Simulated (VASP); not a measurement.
SnS, 2 atoms in the cell. It takes space group Cmmm (No. 65, orthorhombic). The conventional cell has a = 3.709 Å, b = 5.301 Å, c = 5.194 Å, α = 90.00°, β = 90.00°, γ = 90.00°. Sn (site symmetry mmm) is surrounded by 4 S at 3.19 Å and 4 Sn at 3.23 Å. S (site symmetry mmm) is surrounded by 4 Sn at 3.19 Å and 4 S at 3.23 Å. The cell was built by a generator and needn't be a form met in nature.

```yaml
Program: VASP 6.6.1
Task: optical spectrum
Functional: LDA
Potentials_or_basis: VASP PAW LDA potentials, release 64 (Sn_d, S)
Cutoff: 520 eV
k_mesh: 9 × 9 × 5
Occupations: gaussian, width 0.02 eV
Spin: no spin polarisation
Further_INCAR_settings: ALGO = Normal; EDIFF = 1e-06; NBANDS = 34
```

Potentials or basis: VASP PAW LDA potentials, release 64 (Sn_d, S).

Command:

```bash
$ cat potpaw_LDA.64/Sn_d/POTCAR potpaw_LDA.64/S/POTCAR > POTCAR
$ mpirun -np 1 vasp_std > vasp.out
```

Hardware: 1 thread of AMD EPYC 7R13 Processor (Zen 3) (shared host).

Q: How long does it take, and how much memory?

A: Wall time 66 s on 1 thread of AMD EPYC 7R13 Processor (Zen 3) (shared host), peak memory 0.28 GiB. Counts: scf iterations 12, k points 75.
